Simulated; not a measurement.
Guessed and relaxed cells of HgTe

The guess for HgTe was made by a generator: sheets of the MnSb type stacked in turn (P6_3/mmc, No. 194) (elements of the layers in order: HgTe (MnSb type), HgTe (MnSb type)). A sheet's type names the database crystal that the layer was cut from.

start:

Space group P6_3/mmc (No. 194). a = 4.504 Å, b = 4.504 Å, c = 14.107 Å, α = 90.00°, β = 90.00°, γ = 120.00°
| atom | site | symmetry | x | y | z |
| --- | --- | --- | --- | --- | --- |
| Hg | 4f | 3m. | 0.3333 | 0.6667 | 0.0604 |
| Te | 4f | 3m. | 0.6667 | 0.3333 | 0.1288 |

All numbers below come from an electronic-structure code, DFT PBE+D3(BJ), scalar-relativistic, plane waves, PAW. Cutoff 420 eV, Gaussian smearing, Γ-centred meshes. Cell and atoms relax first on a coarse mesh and then on a finer one. In between, the cell is made exact in the group found at 0.06 Å. In metals the finer mesh still leaves noise of several meV/atom or more. The steps can't lower the symmetry of their start. No spin polarisation.

end:

Space group P6_3/mmc (No. 194). a = 4.625 Å, b = 4.625 Å, c = 15.682 Å, α = 90.00°, β = 90.00°, γ = 120.00°
```json
{"atom": "Hg", "site": "4f", "symmetry": "3m.", "x": "0.3333", "y": "0.6667", "z": "0.0703"}
{"atom": "Te", "site": "4f", "symmetry": "3m.", "x": "0.6667", "y": "0.3333", "z": "0.1307"}
```

The symmetry stays P6_3/mmc (No. 194). The volume per atom grows by 17.2 %, from 31.0 to 36.3 Å³. The shortest distance goes from 2.67 Å (Hg–Te) to 2.83 Å (Hg–Te). The energy falls by about 0.22 eV/atom (the start's value is from the coarse mesh).

| Property | Result |
| --- | --- |
| Volume per atom | 36.3 Å³ |
| Density | 7.5 g/cm³ |
| Energy over the elements | +0.03 eV/atom |
| Gap on the 12×12×4 mesh of the 8-atom cell | 0 eV (the bands overlap slightly) |

The zero of energy is the elements' standard structures at the same level; no fitted shifts are applied. The references include crystalline Hg. The separate elements lie lower, so it is unstable against them.

The last run used Gaussian smearing of 0.10 eV. Spin–orbit coupling, which can matter for Hg and Te, is left out. A structure relaxed within its symmetry needn't be a true minimum. In all, the 3 runs took 19 min on 1 thread of Arm Neoverse N1 (shared host).
